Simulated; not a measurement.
A trial cell of Si, before relaxation:

```yaml
crystal:
  lattice:
    - [3.81689, 0.00000, 0.00000]
    - [0.32464, 3.89884, 0.00000]
    - [1.33648, 1.42628, 4.81109]
  atoms:
    - { symbol: Si, position: [0.39181, 0.72159, 0.59149] }
    - { symbol: Si, position: [0.43176, 0.63130, 0.05220] }
    - { symbol: Si, position: [0.18622, 0.27808, 0.43559] }
    - { symbol: Si, position: [0.86151, 0.69101, 0.25129] }
```

The calculation used an electronic-structure code, DFT PBE, scalar-relativistic, plane waves, PAW. Cutoff 420 eV, Gaussian smearing, Γ-centred meshes. Cell and atoms relax first on a coarse mesh and then on a finer one. In between, the cell is made exact in the group found at 0.06 Å. In metals the finer mesh still leaves noise of several meV/atom or more. The steps can't lower the symmetry of their start. No spin polarisation.

A guess keeps its type if space group and coordination stay and the shape of the cell changes little (axis ratios within about 15 %, angles within 6°); the volume may change.

Problem. Does this structure survive the relaxation?

Solution. It doesn't keep its type. The symmetry goes from P1 (No. 1) to Imma (No. 74), and the primitive cell from 4 to 2 atoms. The volume per atom shrinks by 14.2 %, from 17.9 to 15.3 Å³. The shortest distance goes from 2.09 Å (Si–Si) to 2.49 Å (Si–Si). Counting neighbours within 15 % of an atom's shortest distance, the start has Si 4 and the end Si 6. In detail, at the end around Si lie 4 Si at 2.49–2.50 Å and 2 Si at 2.65 Å.

```
Si
1.0
    -2.39006    2.41928    1.32726
     2.39006   -2.41928    1.32726
     2.39006    2.41928   -1.32726
Si
2
Direct
  0.13436 0.88436 0.25000
  0.86564 0.11564 0.75000
```

Energies count from the standard state of Si at the same level.

Problem. At what energy does it end?

Solution. +0.29 eV/atom. So it is a metastable form at best.

The last run used a 14×14×10 mesh (in the run's order of axes) for its 4-atom cell and Gaussian smearing of 0.10 eV. A structure relaxed within its symmetry needn't be a true minimum.

Wall time of the runs with 4 atoms in the input, where recorded: PBE single point, 5.7 s; PBE cell relaxation (2 runs), 2.3 to 2.9 min each. They ran on one thread of Arm Neoverse V2. Launch command: `dft run input.yaml --threads 1 --pin off --max-ram 2560MiB --backend cpu --events-out ev --progress --plain --runs-dir out`. Each time covers all that its run computed. The hosts were shared with other jobs. The program was a development build.
